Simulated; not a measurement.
# Fixed-spin-moment curve of FeBrO

FeBrO is taken as a hypothetical crystal made by exchanging elements as a known structure type and rescaling the cell (not relaxed), 6 atoms in the cell.

```
Fe Br O
1.0
     3.39101    0.00000    0.00000
     0.00000    3.85342    0.00000
     0.00000    0.00000    7.86098
Fe Br O
2 2 2
Direct
  0.50000 0.00000 0.09700
  0.00000 0.50000 0.90300
  0.00000 0.00000 0.30500
  0.50000 0.50000 0.69500
  0.00000 0.00000 0.91700
  0.50000 0.50000 0.08300
```

Site labels below count the atoms in this order, from 1.

Method: DFT, PBE+U, PAW, plane waves, scalar-relativistic.

| Setting | Value |
| --- | --- |
| Hubbard term (Dudarev form) | U − J = 5.3 eV on Fe d, on Löwdin-orthonormalised all-electron atomic orbitals |
| Plane-wave cutoff | 420 eV |
| k-point mesh | 6×6×3 (Γ-centred) |
| Occupations | Fermi–Dirac smearing, 0.1 eV |
| Valence electrons | 58 |

The total moment includes the space between the atomic spheres.

A static U favours moments and orbital order; the result depends on U and need not be the measured state.

For a metal this mesh leaves errors of several meV/atom.

The total moment of the cell is held fixed (separate Fermi levels for the two spins), shared at the start among the Fe atoms with one sign; no search for lower states follows. F is the free energy per cell, and F(lowest) that of the lowest run, the runs with a free moment included. Each row is one local solution, which need not be the lowest state at that M. The run at M = 0 starts without moments and gives the spin-unpolarised solution; a state with cancelling moments wasn't tried, and may lie lower. The program warns that the SCF threshold is loose for stress, so pressures can be off by 0.1 GPa or more.

The run at M = 6.00 μB took 22 s on 2 threads of Arm Neoverse N1, on a shared host, peak memory 0.56 GiB.

| fixed M (μB/cell) | F − F(lowest) (meV/cell) | moments of Fe1 Fe2 Br3 Br4 O5 O6 (μB) | absolute moment (μB) | pressure (GPa) |
| --- | --- | --- | --- | --- |
| 0.00 | 3625 | 0.00 0.00 0.00 0.00 0.00 0.00 | 0.00 | -2.3 |
| 2.00 | 1659 | 1.20 1.20 -0.13 -0.13 -0.18 -0.18 | 3.74 | 0.3 |
| 4.00 | 1866 | 2.22 2.22 -0.19 -0.19 -0.21 -0.21 | 6.09 | 4.3 |
| 6.00 | 23 | 2.94 2.94 -0.14 -0.14 -0.12 -0.12 | 7.35 | 9.7 |
| 8.00 | 619 | 3.40 3.40 0.04 0.04 0.11 0.11 | 8.11 | 11.6 |
| 10.00 | 0 | 3.77 3.77 0.22 0.22 0.39 0.39 | 10.00 | 14.8 |

The lowest fixed-moment run is the one at M = 10.00 μB (0 meV). With the constraint released: “parallel moments, free total moment [Fe1 4.00, Fe2 4.00 μB]” ends at 10.00 μB, 0 meV; “parallel moments scaled by 0.1, free total moment [Fe1 0.40, Fe2 0.40 μB]” ends at 2.00 μB, 1659 meV. No free run was started from opposed moments. At M = 2.00, 4.00 μB the absolute moment far exceeds M, as opposite spins partly cancel within or between atoms, so the M = 0 row needn't join the others. The rows don't fall on one smooth curve: runs end on different branches of solutions, so neighbouring rows can't be interpolated.
